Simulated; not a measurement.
Structure search for Sr₂NbO₂

Method: DFT PBE, scalar-relativistic, plane waves, PAW. All cells share a 420 eV cutoff and Γ-centred k meshes spaced at most about 0.3 Å⁻¹ (about 0.25 or finer for metals, 2π included). Spin is collinear in cells that carry moments; the others ran without spin or lost their moments.

Formation energies are uncorrected and refer to the elements' standard structures at the same level (O₂ as a molecule).

All energies are static (0 K, no zero-point motion). Larger cells and other orderings weren't all tried, so the list isn't exhaustive. In Cmmm, P-3m1 at 25.5 Å³/atom, I4/mmm an odd number of electrons in the primitive cell allows no gap without spin; a larger cell or a magnetic state could open one. A magnetic state wasn't ruled out in cells without spin, among them Cmmm, P-3m1 at 25.5 Å³/atom, I4/mmm. Another magnetic order may lie lower.

Invented guesses were relaxed alike, and ends that match in structure, energy and magnetic state were merged. ΔE counts from the first row. Coordination counts O atoms around Nb and Sr (those within 1.25 times the shortest such distance or 1.15 times the sum of covalent radii, 1.27 where that leaves under three; the shortest distance is added where it exceeds 1.18 times the sum of covalent radii). The ends were matched against large subsets of the Crystallography Open Database and the Materials Project, so a missing match doesn't prove that a structure is unreported.

```csv
#,reached from,type and space group,atoms,Å³/atom,coordination,ΔE (meV/atom),gap on mesh (eV),moments,in databases
1,Lu2InNi2 type (Cmmm),Cmmm (No. 65),5,22.5,"Sr 4, Nb 2",0,0.00,none,no match
2,Cs2PtC2 type (P-3m1),P-3m1 (No. 164),5,25.5,"Sr 3, Nb 2",68,0.00,none,no match
3,Ba2SrN2 type (P-3m1),P-3m1 (No. 164),5,19.9,"Sr 3, Nb 6",348,0.00,"parallel, 0.8 μB",no match
4,random cell,I4/mmm (No. 139),5,19.4,"Sr 2, Nb 4",650,0.00,none,no match
5,SmAl2Si2 type (P-3m1),P-3m1 (No. 164),5,26.5,"Sr 4, Nb 6 from 4.3 Å",815,0.00,"parallel, 3.4 μB",no match
6,random cell,P6/mmm (No. 191),5,40.0,"Sr 2, Nb 12 from 4.7 Å",1869,0.00,"parallel, 3.9 μB",no match
```

The lowest: Space group Cmmm (No. 65), orthorhombic, a = 3.442 Å, b = 19.033 Å, c = 3.437 Å. Sr is surrounded by 4 O at 2.52 Å, 4 Sr at 3.44 Å and 4 Nb at 3.59 Å; around Nb lie 2 O at 1.98 Å, 4 Nb at 3.44 Å and 8 Sr at 3.59 Å; O is surrounded by 1 Nb at 1.98 Å and 4 Sr at 2.52 Å. Its energy over the elements is −1.74 eV/atom. It lies below the elements, which doesn't yet make it stable against other compounds or structures. An observed structure of this formula, if there is one, may be missing.

```xyz
5
Lattice="1.7210 -9.5167 0.0000 1.7210 9.5167 0.0000 0.0000 0.0000 3.4371" Properties=species:S:1:pos:R:3 pbc="T T T"
Sr    1.7210    2.6376    1.7186
Sr    1.7210   -2.6376    1.7186
Nb    0.0000    0.0000    0.0000
O     1.7210    7.5369    0.0000
O     1.7210   -7.5369    0.0000
```

The second: Space group P-3m1 (No. 164), trigonal, a = 3.914 Å, c = 9.628 Å. Around Sr lie 3 O at 2.41 Å and 3 Nb at 3.59 Å; Nb is surrounded by 2 O at 1.94 Å and 6 Sr at 3.59 Å; O is surrounded by 1 Nb at 1.94 Å and 3 Sr at 2.41 Å. Counting O atoms around Nb and Sr, the first has Sr 4, Nb 2 and the second has Sr 3, Nb 2. Cells relaxed within their symmetry can be saddle points. Some candidate types were left out of the draw beforehand, so a known form may be missing.
